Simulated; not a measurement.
Theory: DFT PBE, scalar-relativistic, plane waves, PAW. All cells share a 420 eV cutoff and Γ-centred k meshes spaced at most about 0.3 Å⁻¹ (2π included). No spin polarisation.

These are static total energies at zero pressure.

Compare these two cells of Cd4SeS3, each relaxed at this level.

A.

```
Cd Se S
1.0
     4.24147    0.00000    0.00000
    -2.12073    3.67322    0.00000
     0.00000    0.00000   13.82700
Cd Se S
4 1 3
Direct
  0.33333 0.66667 0.00477
  0.33333 0.66667 0.49427
  0.66667 0.33333 0.24954
  0.66667 0.33333 0.76043
  0.33333 0.66667 0.68851
  0.33333 0.66667 0.19083
  0.66667 0.33333 0.43562
  0.66667 0.33333 0.94603
```

B.

```
Cd Se S
1.0
     8.48345    0.00000    0.00000
    -4.24172    7.34688    0.00000
     0.00000    0.00000    6.91051
Cd Se S
8 2 6
Direct
  0.16250 0.83750 0.37124
  0.16250 0.32501 0.37124
  0.67499 0.83750 0.37124
  0.33333 0.66667 0.88860
  0.83750 0.16250 0.87124
  0.32501 0.16250 0.87124
  0.66667 0.33333 0.38860
  0.83750 0.67499 0.87124
  0.33333 0.66667 0.50066
  0.66667 0.33333 0.00066
  0.16571 0.83429 0.99900
  0.16571 0.33141 0.99900
  0.66859 0.83429 0.99900
  0.83429 0.16571 0.49900
  0.33141 0.16571 0.49900
  0.83429 0.66859 0.49900
```

Question: Which form is favoured at zero pressure, and by what margin per atom?

Answer: B is lower, by 3 meV/atom. A has Se and S ordered on wurtzite sites, space group P3m1 (No. 156), 26.9 Å³/atom and a gap of 0.74 eV on its mesh; B has Se and S ordered on wurtzite sites, space group P6_3mc (No. 186), 26.9 Å³/atom and a gap of 0.95 eV. Counting S or Se atoms around Cd (for each partner element, those within 1.25 times its shortest distance or 1.15 times the sum of covalent radii, where it is the nearest in units of that sum or under 1.3), A and B both have Cd 4. Both come from invented guesses. Checks on A: no imaginary mode on a 2×2×1 q mesh.

Kohn–Sham gaps at this level usually fall short of measured ones. Cells relaxed within their symmetry can be saddle points.
